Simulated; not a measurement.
The calculation used an electronic-structure code, DFT PBE, scalar-relativistic, plane waves, PAW. Settings: cutoff 420 eV, Γ-centred meshes spaced at most about 0.3 Å⁻¹, and about 0.25 Å⁻¹ or finer for metals (2π included), Gaussian smearing. No spin polarisation.

Each guess is relaxed in cell and atoms at zero pressure, on a coarse mesh first where it starts far from rest and then on a converged one. The steps can't lower the symmetry of the start, but it can rise. Energies are static (0 K, no zero-point motion).

Two unrelaxed guesses for CaLa₂Cd₃:

A.

```
CELL_PARAMETERS angstrom
6.10424 0.00000 0.00000
-3.05212 5.28643 0.00000
0.00000 0.00000 5.26467
ATOMIC_POSITIONS crystal
Ca 0.00000 0.00000 0.50000
La 0.33333 0.66667 0.00000
La 0.66667 0.33333 0.00000
Cd 0.50000 0.00000 0.50000
Cd 0.00000 0.50000 0.50000
Cd 0.50000 0.50000 0.50000
```

B.

```
CELL_PARAMETERS angstrom
6.16792 0.00000 0.00000
-3.08396 5.34158 0.00000
0.00000 0.00000 5.06024
ATOMIC_POSITIONS crystal
Ca 0.00000 0.00000 0.50000
La 0.66667 0.33333 0.29300
La 0.33333 0.66667 0.70700
Cd 0.50000 0.00000 0.00000
Cd 0.00000 0.50000 0.00000
Cd 0.50000 0.50000 0.00000
```

Problem. Which guess leads to the lower structure, and by how much?

Solution. A ends lower, by 72 meV/atom. A: P6/mmm at 28.3 Å³/atom → P6/mmm at 33.9 Å³/atom; B: P-3m1 at 27.8 Å³/atom → P6/mmm at 34.3 Å³/atom. Counting all near atoms (those within 1.25 times the shortest distance at each site; a plus sign parts nearer from farther groups), the end of A has Ca 6, La 6+3, Cd 10 and the end of B has Ca 6+12, La 6+6, Cd 8. End of A. Conventional cell: a = 6.532 Å, c = 5.509 Å. Around Ca lie 6 Cd at 3.27 Å; around La lie 6 Cd at 3.34 Å and 3 La at 3.77 Å; Cd is surrounded by 2 Ca at 3.27 Å, 4 Cd at 3.27 Å and 4 La at 3.34 Å. End of B. Conventional cell: a = 6.575 Å, c = 5.491 Å. Ca has 6 La at 3.80 Å and 12 Cd at 4.28 Å; La has 6 Cd at 3.34 Å, 3 La at 3.80 Å and 3 Ca at 3.80 Å; around Cd lie 4 Cd at 3.29 Å, 4 La at 3.34 Å and 4 Ca at 4.28 Å.

Ends held by symmetry can be saddle points. Neither end is the lowest form computed: that has space group R-3m (No. 166) and lies 132 meV/atom below the better end. Some structure types and database cells were kept out of the candidates from the start, so a known form may be missing.
